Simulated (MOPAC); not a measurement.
Settings test, MOPAC on PbS

Simulated with MOPAC 23.2.5. This is a test of settings. The cell was built from a prototype and was relaxed with r2SCAN in plane waves (unnamed code). Not every such cell is a known phase. All runs are without spin polarisation.

Space group Fm-3m (No. 225), cubic; a = 5.974 Å in the conventional setting, 26.66 Å³ an atom. Pb has 6 S at 2.99 Å; S has 6 Pb at 2.99 Å.

The base run uses PM7 on a cluster of 64 atoms.

```
PM7 1SCF GRADIENTS AUX(PRECISION=6) THREADS=1
crystal as a cluster of 2x2x2 conventional cells

Pb 5.974465 1 0.000000 1 0.000000 1
S 8.961698 1 2.987233 1 2.987233 1
Pb 8.961698 1 2.987233 1 0.000000 1
S 0.000000 1 5.974465 1 2.987233 1
Pb 8.961698 1 0.000000 1 2.987233 1
S 0.000000 1 2.987233 1 5.974465 1
Pb 0.000000 1 0.000000 1 0.000000 1
S 2.987233 1 2.987233 1 2.987233 1
Pb 2.987233 1 2.987233 1 0.000000 1
S 5.974465 1 5.974465 1 2.987233 1
Pb 5.974465 1 5.974465 1 0.000000 1
S 8.961698 1 8.961698 1 2.987233 1
Pb 8.961698 1 8.961698 1 0.000000 1
S 0.000000 1 0.000000 1 2.987233 1
Pb 2.987233 1 0.000000 1 2.987233 1
S 5.974465 1 2.987233 1 5.974465 1
Pb 5.974465 1 2.987233 1 2.987233 1
S 8.961698 1 5.974465 1 5.974465 1
Pb 8.961698 1 5.974465 1 2.987233 1
S 0.000000 1 8.961698 1 5.974465 1
Pb 5.974465 1 0.000000 1 5.974465 1
S 8.961698 1 2.987233 1 8.961698 1
Pb 8.961698 1 2.987233 1 5.974465 1
[... 27 lines left out ...]
Pb 0.000000 1 8.961698 1 2.987233 1
S 2.987233 1 0.000000 1 5.974465 1
Pb 0.000000 1 5.974465 1 5.974465 1
S 2.987233 1 8.961698 1 8.961698 1
Pb 2.987233 1 8.961698 1 5.974465 1
S 5.974465 1 0.000000 1 8.961698 1
Pb 0.000000 1 2.987233 1 8.961698 1
S 2.987233 1 5.974465 1 0.000000 1
Pb 2.987233 1 5.974465 1 8.961698 1
S 5.974465 1 8.961698 1 0.000000 1
Pb 5.974465 1 8.961698 1 8.961698 1
S 8.961698 1 0.000000 1 0.000000 1
Pb 0.000000 1 8.961698 1 8.961698 1
S 2.987233 1 0.000000 1 0.000000 1
Tv 11.948931 1 0.000000 1 0.000000 1
Tv 0.000000 1 11.948931 1 0.000000 1
Tv 0.000000 1 0.000000 1 11.948931 1
```

Command: `mopac run.mop`. It took 7.7 s on 1 thread of Arm Neoverse V1, with other jobs on the host, peak memory 0.051 GiB.

It converged with a gap of 7.12 eV. MOPAC's gap is a Hartree-Fock orbital gap, usually far wider than a measured one, and its energy is the heat of formation.

Each further run moved one setting: method (Hamiltonian); CUTOFP (reach of the lattice sums in Å); SCFCRT (SCF criterion); cluster (size of the cluster in conventional cells). Changes are from the base run, which isn't itself converged in every setting; energies of another Hamiltonian, functional, basis or charge aren't compared.

```
                          setting  how it ended  gap change (eV)  energy change (meV/atom)  time (s)
                   method = MNDOD       refused                –                         –      0.05
                method = PM6-D3H4     converged            -4.05                         –        11
                      CUTOFP = 40     converged            -0.01                       5.3       9.2
                     method = RM1       refused                –                         –      0.05
  SCFCRT = 1e-2 (poor on purpose)     converged             0.01                       0.1       6.6
cluster = 1x1x1 (poor on purpose)       refused                –                         –      0.04
```

With method = MNDOD nothing was computed: the Hamiltonian has no parameters for an element here. With method = RM1 nothing was computed: the Hamiltonian has no parameters for an element here. SCFCRT = 1e-2 changes nothing that matters here. With cluster = 1x1x1 nothing was computed: the program refuses so small a cluster.

The end of the log, shortened, for method = MNDOD:

```
    NO.       ATOM           X           Y           Z
  S: (MNDO/d): W.THIEL AND A.A.VOITYUK, J. PHYS. CHEM., 100, 616 (1996)
 DATA ARE NOT AVAILABLE FOR ELEMENT NO. 82
          SOME ELEMENTS HAVE BEEN SPECIFIED FOR WHICH
          NO PARAMETERS ARE AVAILABLE.  CALCULATION STOPPED.
          Parameters for some elements are missing
           Empirical Formula: Pb32 S32  =    64 atoms
 *     Error and normal termination messages reported in this calculation     *
 * Parameters for some elements are missing                                   *
 * JOB ENDED NORMALLY                                                         *
 TOTAL JOB TIME:             0.00 SECONDS
 == MOPAC DONE ==
```

Spin-orbit coupling is left out; in compounds of Pb, Bi, Tl or Hg it can lower a gap by up to about 1 eV, split its edges or invert the bands.
